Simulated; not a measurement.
TlCl built on the rocksalt prototype (r2SCAN geometry), in the program:

```cif
data_structure
_symmetry_space_group_name_H-M 'Fm-3m'
_symmetry_Int_Tables_number 225
_cell_length_a 6.4327
_cell_length_b 6.4327
_cell_length_c 6.4327
_cell_angle_alpha 90.000
_cell_angle_beta 90.000
_cell_angle_gamma 90.000
_cell_volume 266.18
loop_
_atom_site_label
_atom_site_type_symbol
_atom_site_symmetry_multiplicity
_atom_site_Wyckoff_symbol
_atom_site_fract_x
_atom_site_fract_y
_atom_site_fract_z
_atom_site_occupancy
Tl1 Tl 4 a 0.00000 0.00000 0.00000 1
Cl1 Cl 4 b 0.50000 0.00000 0.00000 1
```

G0W0@PBE with 364 empty bands, a screening cutoff of 180 eV and a 4×4×4 mesh (PAW, contour deformation) gives 3.790 eV over the mesh points, from a PBE gap of 2.407 eV; it sums over 374 bands with 339 plane waves in the screening and a wave cutoff of 420 eV. G0W0 values are finite-basis, finite-mesh values. (Calculated; spin-unpolarised; the phase may be known or hypothetical.)

Question: Another run gave a Kohn-Sham gap of 2.407 eV and a G0W0 gap of 3.584 eV, summing over 161 bands with 169 plane waves in the screening and a wave cutoff of 420 eV. What was changed?

Answer: Empty bands 151, screening cutoff 100 eV. The counts of bands and plane waves show it.

Question: Estimate the gap with frequency model Godby-Needs pole.

Answer: 3.737 eV (-0.053 eV), from a Kohn-Sham gap of 2.407 eV.

Question: Estimate the gap with starting point PBE0.

Answer: 4.449 eV (+0.659 eV), from a Kohn-Sham gap of 3.831 eV.

Spin-orbit coupling is left out; in compounds of Pb, Bi, Tl or Hg it can lower a gap by up to about 1 eV, split its edges or invert the bands.

With a shallow d shell on the cation, G0W0 converges slowly in bands and cutoff, so these values are in doubt.

Timing: 4 timed runs behind this (inputs of 2 atoms) took 18 to 53 s of wall time each, on one NVIDIA H100 GPU, with 2 threads of AMD EPYC 7R13 (Zen 3). The hosts were shared, so the times are rough. The program was a development build.
